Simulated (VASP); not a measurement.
Input of a VASP 6.6.1 run:

The input INCAR:

```
ALGO = Normal ; EDIFF = 1E-7
EDIFFG = -0.005 ; ENCUT = 520
GGA = PE ; IBRION = 2
ISIF = 3 ; ISMEAR = 0
LASPH = T ; LCHARG = F
LREAL = F ; LWAVE = F
NELM = 120 ; NSW = 60
POTIM = 0.3 ; PREC = Accurate
SIGMA = 0.1
```

The input KPOINTS:

```
k-points
0
Gamma
  8 8 6
```

File POSCAR:

```
SnGe                                    
1.0
    4.3767300295      0.0000000000     -0.0000000000
    0.0000000000      4.4002007164      0.0000000000
   -0.0000000000      0.0000000000      6.2545594593
  Sn              Ge            
     2     2
Direct
     0.2500000000000000    0.5000000000000000    0.1427565482508419
     0.7500000000000000    0.5000000000000000    0.8572434517491581
     0.2500000000000000    0.0000000000000000    0.3907639719148179
     0.7500000000000000    0.0000000000000000    0.6092360280851821
```

Potentials or basis: VASP PAW PBE potentials, release 64 (Sn_d, Ge_d).

Launch:

```sh
$ cat potpaw_PBE.64/Sn_d/POTCAR potpaw_PBE.64/Ge_d/POTCAR > POTCAR
$ mpirun -np 1 vasp_std > vasp.out
```

(1) Predict the band gap on the k mesh.

(2) Estimate the relaxed volume.

(3) What does it give for the space group after relaxing (to 0.05 Å)?

Results:

(1) none (metal or under the smearing width).

(2) 30.10 Å³/atom.

(3) Pmma (No. 51).

Cost: the PBE cell relaxation behind this (4 atoms in its input) took 4.2 min of wall time on one MPI rank of Intel Xeon 6975P-C (Granite Rapids). The host was shared with other jobs, which can slow a run.
